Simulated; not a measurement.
**AlIn3Sb2N2: competing structures**

All numbers below come from DFT PBE, scalar-relativistic, plane waves, PAW. Settings: cutoff 420 eV, Γ-centred meshes spaced at most about 0.3 Å⁻¹, and about 0.25 Å⁻¹ or finer for metals (2π included), Gaussian smearing. No spin polarisation.

The zero of energy is the elements' standard structures at the same level (N₂ as a molecule); no fitted shifts are applied.

Temperature and zero-point effects are left out. The comparison covers the computed candidates alone. Weakly bound directions are ill-defined at this level, which has no dispersion term (P3m1 at 21.3 Å³/atom, P3m1 at 20.8 Å³/atom), and this can change margins and order among such cells. These runs have no spin–orbit coupling, which can matter for Sb. The zero gap of Pmn2_1 may come from the functional, which often closes small gaps.

Invented guesses were relaxed alike, and ends that match in structure were merged. ΔE counts from the first row. Coordination counts N or Sb atoms around Al and In (for each partner element, those within 1.25 times its shortest distance or 1.15 times the sum of covalent radii, where it is the nearest in units of that sum or under 1.3; a plus sign parts groups by distance over the sum of covalent radii; the shortest distance is added where it exceeds 1.18 times the sum of covalent radii; a slash parts the counts of unlike sites). The ends were matched against large subsets of the Crystallography Open Database and the Materials Project, so a missing match doesn't prove that a structure is unreported.

```tsv
#	reached from	type and space group	atoms	Å³/atom	coordination	ΔE (meV/atom)	gap on mesh (eV)	in databases
1	a cell proposed by chemical analogy	P3m1 (No. 156)	8	21.3	Al 4, In 1/1+3/4	0	0.00	no match
2	TiAl2Cr3C2 type (P3m1)	P3m1 (No. 156)	8	20.8	Al 3, In 3 from 3.4 Å/6	173	0.00	no match
3	a cell proposed by chemical analogy	Pmn2_1 (No. 31)	16	22.6	Al 4, In 4	190	0.00	no match
```

The lowest: Space group P3m1 (No. 156), trigonal, a = 3.299 Å, c = 18.075 Å. Al is surrounded by 4 N at 1.88–1.98 Å; In on its first site has 1 N at 2.27 Å, 6 In at 3.30 Å, 3 Al at 3.39 Å and 3 Sb at 3.63 Å; In on its second site is surrounded by 1 Sb at 3.07 Å and 6 In at 3.30 Å; Sb on its first site has 1 In at 3.07 Å, 6 Sb at 3.30 Å and 3 In at 3.63 Å; N on its first site is surrounded by 3 Al at 1.98 Å and 1 In at 2.27 Å; 3 more sites not described. Its energy over the elements is −0.14 eV/atom. It lies below the elements, which doesn't yet make it stable against other compounds or structures. An observed structure of this formula, if there is one, may be missing.

```cif
data_structure
_symmetry_space_group_name_H-M 'P3m1'
_symmetry_Int_Tables_number 156
_cell_length_a 3.2985
_cell_length_b 3.2985
_cell_length_c 18.0747
_cell_angle_alpha 90.000
_cell_angle_beta 90.000
_cell_angle_gamma 120.000
_cell_volume 170.31
loop_
_atom_site_label
_atom_site_type_symbol
_atom_site_symmetry_multiplicity
_atom_site_Wyckoff_symbol
_atom_site_fract_x
_atom_site_fract_y
_atom_site_fract_z
_atom_site_occupancy
Al1 Al 1 b 0.33333 0.66667 0.02300 1
In1 In 1 c 0.66667 0.33333 0.86781 1
In2 In 1 b 0.33333 0.66667 0.52695 1
In3 In 1 c 0.66667 0.33333 0.17752 1
Sb1 Sb 1 b 0.33333 0.66667 0.69665 1
Sb2 Sb 1 c 0.66667 0.33333 0.33794 1
N1 N 1 c 0.66667 0.33333 0.99315 1
N2 N 1 b 0.33333 0.66667 0.12698 1
```

The second: Space group P3m1 (No. 156), trigonal, a = 3.291 Å, c = 17.768 Å. Al is surrounded by 3 N at 1.90 Å, 6 Al at 3.29 Å, 3 N at 3.80 Å and 3 In at 3.91 Å; around In on its first site lie 6 In at 3.29 Å, 3 Sb at 3.43 Å, 3 N at 3.90 Å and 3 Al at 3.91 Å; Sb on its first site is surrounded by 6 Sb at 3.29 Å and 6 In at 3.31–3.43 Å; N on its first site is surrounded by 3 Al at 1.90 Å, 6 N at 3.29 Å, 3 Al at 3.80 Å and 3 In at 3.90 Å; 4 more sites not described. Counting N or Sb atoms around Al and In, the first has Al 4, In 1/1+3/4 and the second has Al 3, In 3 from 3.4 Å/6. Cells relaxed within their symmetry can be saddle points.

Space group P3m1 (No. 156). a = 3.291 Å, b = 3.291 Å, c = 17.768 Å, α = 90.00°, β = 90.00°, γ = 120.00°
| atom | site | symmetry | x | y | z |
| --- | --- | --- | --- | --- | --- |
| Al | 1a | 3m. | 0.0000 | 0.0000 | 0.5756 |
| In | 1c | 3m. | 0.6667 | 0.3333 | 0.3834 |
| In | 1c | 3m. | 0.6667 | 0.3333 | 0.0705 |
| In | 1a | 3m. | 0.0000 | 0.0000 | 0.9131 |
| Sb | 1a | 3m. | 0.0000 | 0.0000 | 0.2230 |
| Sb | 1c | 3m. | 0.6667 | 0.3333 | 0.7721 |
| N | 1b | 3m. | 0.3333 | 0.6667 | 0.5748 |
| N | 1b | 3m. | 0.3333 | 0.6667 | 0.9874 |

Some types were kept out of the candidates beforehand, so the set may lack a known form.
